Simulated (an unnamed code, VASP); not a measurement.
PtS: VASP beside the unnamed code

File INCAR:

```
SYSTEM = PtS
PREC     = Accurate       ! precision mode
ENCUT    = 520            ! plane-wave cutoff, eV
EDIFF    = 1E-6           ! SCF threshold, eV
ISMEAR   = -1             ! smearing method
SIGMA    = 0.05           ! smearing width, eV
LREAL    = .FALSE.        ! projectors in reciprocal space
LASPH    = .TRUE.         ! aspherical terms in the spheres
NELM     = 100            ! most SCF steps
ALGO     = Normal         ! electronic algorithm
ISIF     = 2              ! what is computed and relaxed
LWAVE    = .FALSE.        ! write WAVECAR
LCHARG   = .FALSE.        ! write CHGCAR
GGA      = PE             ! functional
NBANDS   = 15             ! bands
```

File KPOINTS:

```
Automatic mesh
0
G
  13 13 13
  0 0 0
```

POSCAR

```
PtS
1.0
    0.0000000000      2.5243558418      2.5243558418
    2.5243558418      0.0000000000      2.5243558418
    2.5243558418      2.5243558418      0.0000000000
Pt S
1 1
Direct
    0.0000000000      0.0000000000      0.0000000000
    0.5000000000      0.5000000000      0.5000000000
```

Input for the unnamed code:

```yaml
crystal:
  lattice:
    - [0.0, 2.5243558418, 2.5243558418]
    - [2.5243558418, 0.0, 2.5243558418]
    - [2.5243558418, 2.5243558418, 0.0]
  atoms:
    - { symbol: Pt, position: [0.0, 0.0, 0.0] }
    - { symbol: S, position: [0.5, 0.5, 0.5] }
kpoints:
  mp_grid: { grid: [13, 13, 13] }
  band_path:
    path:
      - [0.0, 0.0, 0.0]
      - [0.5, 0.0, 0.5]
      - [0.625, 0.25, 0.625]
      - [0.375, 0.375, 0.75]
      - [0.0, 0.0, 0.0]
      - [0.5, 0.5, 0.5]
      - [0.5, 0.25, 0.75]
      - [0.5, 0.0, 0.5]
    npoints: 8
scf:
  occupations: { method: fermi_dirac, width: 0.05 }
hamiltonian:
  xc: pbe
  pseudopotentials: { kind: all_electron, lapw: { basis_error: 0.0005 } }
output:
  forces: true
  stress: true
  eigenvalues: true
  fatbands: true
  populations: true
  dos: { projected: true, de: 0.2, e_range: [-14, 8] }
```

The cell comes from a database or a generator and needn't be the stable form of this composition.

Alike in both runs: task single point; functional PBE; k mesh 13 × 13 × 13; occupations fermi-dirac, width 0.05 eV; no spin polarisation.

```csv
,VASP,unnamed code
version,VASP 6.6.1,unnamed code
potentials or method,"VASP PAW PBE potentials, release 64 (Pt, S)","all-electron LAPW, scalar-relativistic"
plane-wave cutoff (eV),520,see its input
```

VASP gave:

- pressure (GPa): -0.2

Estimate the unnamed code's values.

pressure (GPa): 0.0.

The unnamed code ran all-electron here, so the differences hold the error of VASP's frozen core and of both bases.

The runs have no spin-orbit coupling, so splittings on Pt are missing.
